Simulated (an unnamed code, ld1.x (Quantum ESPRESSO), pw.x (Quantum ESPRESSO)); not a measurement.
# iridium: does the RRKJ potential hold in the solid?

```
Element                 : iridium
Generator               : ld1.x (Quantum ESPRESSO) 7.5
Type                    : norm-conserving RRKJ (Kleinman–Bylander form)
Functional              : PBE
Relativity              : scalar-relativistic
Frozen core             : [Xe] 4f14
Valence charge          : 9
Reference configuration : 5d7 6s0 6p0 (charge +2)
Partial waves           : 6p (bound, empty): rc 2.55 bohr; 5d (bound): rc 2.00 bohr; 6s (bound, empty): rc 2.20 bohr
Local potential         : the s channel
Core correction         : a·sin(br)/r model core inside 1.55 bohr
rho0                    : 0.02
```

Crystal test: bcc Ir in pw.x 7.5, no spin, 15³ k-points, Fermi–Dirac smearing 0.01 Ry, cutoffs 50/200 Ry. The lattice is a test structure that the element need not adopt, and mesh and smearing are coarse.

pw.x input:

```
&control
  calculation='scf', prefix='x', pseudo_dir='./', outdir='./tmp', tstress=.true., disk_io='low'
/
&system
  ibrav=0, nat=1, ntyp=1, ecutwfc=50, ecutrho=200, nbnd=12,
  occupations='smearing', smearing='fd', degauss=0.01
/
&electrons
  conv_thr=1e-09, mixing_beta=0.4, electron_maxstep=70
/
ATOMIC_SPECIES
Ir 1.0 Ir.UPF
CELL_PARAMETERS angstrom
  -1.55908641 1.55908641 1.55908641
  1.55908641 -1.55908641 1.55908641
  1.55908641 1.55908641 -1.55908641
ATOMIC_POSITIONS crystal
Ir 0.0000 0.0000 0.0000
K_POINTS automatic
15 15 15 0 0 0
```

```bash
pw.x < Ir.scf.in > Ir.scf.out
```

How does the run end?

It converges; the pressure is 7.70 GPa against -1.43 GPa from all-electron LAPW. This is a poor potential for the solid. The log shows:

```
     kinetic-energy cutoff     =      50.0000  Ry
     charge density cutoff     =     200.0000  Ry
     scf convergence threshold =      1.0E-09
     Exchange-correlation= PBE
     number of k points=   120  Fermi-Dirac smearing, width (Ry)=  0.0100
     iteration #  1     ecut=    50.00 Ry     beta= 0.40
     total energy              =     -47.70384036 Ry
     estimated scf accuracy    <       1.85277416 Ry
     iteration #  2     ecut=    50.00 Ry     beta= 0.40
     total energy              =     -47.75816706 Ry
     estimated scf accuracy    <       0.16675405 Ry
     iteration #  3     ecut=    50.00 Ry     beta= 0.40
     total energy              =     -47.79385617 Ry
     estimated scf accuracy    <       0.00132334 Ry
     iteration #  4     ecut=    50.00 Ry     beta= 0.40
     total energy              =     -47.79389514 Ry
     estimated scf accuracy    <       0.00207483 Ry
     [... 4 iterations left out ...]
     iteration #  9     ecut=    50.00 Ry     beta= 0.40
     total energy              =     -47.79436088 Ry
     estimated scf accuracy    <       0.00000003 Ry
     iteration # 10     ecut=    50.00 Ry     beta= 0.40
     total energy              =     -47.79436088 Ry
     estimated scf accuracy    <          4.2E-09 Ry
     iteration # 11     ecut=    50.00 Ry     beta= 0.40
     total energy              =     -47.79436088 Ry
     estimated scf accuracy    <          1.7E-09 Ry
     iteration # 12     ecut=    50.00 Ry     beta= 0.40
     the Fermi energy is    17.6333 ev
!    total energy              =     -47.79436088 Ry
     estimated scf accuracy    <          5.5E-10 Ry
     smearing contrib. (-TS)   =      -0.00956683 Ry
     The total energy is F=E-TS. E is the sum of the following terms:
     one-electron contribution =      16.42288694 Ry
     hartree contribution      =       2.26350438 Ry
     xc contribution           =     -16.44517297 Ry
     ewald contribution        =     -50.02601241 Ry
     convergence has been achieved in  12 iterations
          total   stress  (Ry/bohr**3)                   (kbar)     P=       77.01
```

Time and hardware: one of the runs behind this took 2.1 s of wall time on one thread of Arm Neoverse V2. The host was shared with other jobs.
